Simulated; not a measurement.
## RbCl (CsCl-type start) from one functional to the next

The compound was started in one structure type and brought to zero pressure at each level (plane-wave PAW code unnamed, Gaussian smearing of 0.05 eV, scalar-relativistic unless SOC, spin–orbit coupling, is named).

Whether the compound forms in this structure isn't claimed.

The cell at PBEsol (neighbours within 15 % of each site's shortest distance, so a longer bond may be listed from one end only): Symmetry: Pm-3m, No. 221, cubic system. The conventional cell has a = 3.887 Å, b = 3.887 Å, c = 3.887 Å, α = 90.00°, β = 90.00°, γ = 90.00°. Rb (site symmetry m-3m) has 8 Cl at 3.37 Å as nearest neighbours. Cl (site symmetry m-3m) has 8 Rb at 3.37 Å as nearest neighbours.

```tsv
level	cutoff (eV)	k-mesh	final group	a (Å)	V (Å³/atom)	gap (eV)	B0 (GPa)	E_f (eV/atom)
PBEsol	420	8×8×8	Pm-3m	3.887	29.37	4.95	20	-1.96
```

Question: Estimate the row for PBE (420 eV, 10×10×10 mesh).

Answer: final group Pm-3m, a (Å) 4.002, V (Å³/atom) 32.04, gap (eV) 4.76, B0 (GPa) 17, E_f (eV/atom) -1.93.

Volumes against PBE: PBEsol −8.4 %. PBEsol < PBE is the usual order of volumes: a stronger gradient correction lowers the energy of inhomogeneous, expanded densities and so lengthens the bonds (here 3.0 % in length from PBEsol to PBE, a third of the change in volume). Of these two, the larger cell is the softer: stretching the PBEsol crystal to the PBE volume along its own (Murnaghan) curve would take its modulus to B0 (V0/V)^B0′ = 20 × (29.37/32.04)^5.1 = 13 GPa, against 17 GPa found, so volume alone would soften it more than is found. The formation energy spans 0.03 eV/atom over the functionals (PBEsol lowest, PBE highest); the spread holds the functional's effect on the elements as well as on the compound.

All functionals run on datasets generated with PBE. Gaps are (generalised) Kohn–Sham gaps. E_f is the formation energy from the elements run alike, at 0 K, without zero-point energy or any correction for the binding of gas molecules; it is good to about 0.01 eV/atom as a calculation.

All runs used the PAW datasets of the set soft_2.

Wall-clock times with 2 atoms in the input, where recorded: PBEsol single point (5 runs), 0.68 to 2.4 s each on 4 threads (processor not recorded); PBE single point (8 runs), 1.5 to 9.8 s each on 2 threads of Arm Neoverse V1. Launch command of the longest: `dft run input.yaml --threads 2 --pin off --max-ram 2662MiB --backend cpu --events-out ev --progress --plain --runs-dir out`. This isn't a like-for-like benchmark. Some hosts were shared with other jobs. The program was a development build.
